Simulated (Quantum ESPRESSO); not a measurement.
# PtRh: Wannier functions under several settings

```
Rh Pt
1.0
     0.00000    2.58333    2.58333
     2.58333    0.00000    2.58333
     2.58333    2.58333    0.00000
Rh Pt
1 1
Direct
  0.50000 0.50000 0.50000
  0.00000 0.00000 0.00000
```

The cell was built by a generator and needn't be a form met in nature.

All runs used Quantum ESPRESSO 7.5; potentials GBRV 1.5 LDA; k mesh 7 × 7 × 7; given cell; no spin polarisation; cutoff 612 eV; occupations fermi-dirac, width 0.05 eV.

```tsv
level	start	Wannier mesh	spread a function (Å²)	RMS miss of the bands (meV)
LDA	atomic projections with disentanglement	5 × 5 × 5	0.99	8
LDA	atomic projections with disentanglement, not minimised	5 × 5 × 5	?	?
LDA	SCDM with an erfc weight	5 × 5 × 5	2.55	43
```

Problem. What stands in the row left open?

Solution. Spread a function 1.66 Å²; RMS miss of the bands 11 meV.

Caveats: the Wannier minimisation didn't converge (some runs).

For the row left open. Caveat: the k mesh is coarse.

Time and hardware: 3 timed runs behind this (inputs of 2 atoms) took 3 to 4.3 min of wall time each, on one thread of Arm Neoverse V1. The hosts were shared with other jobs, which can slow a run.
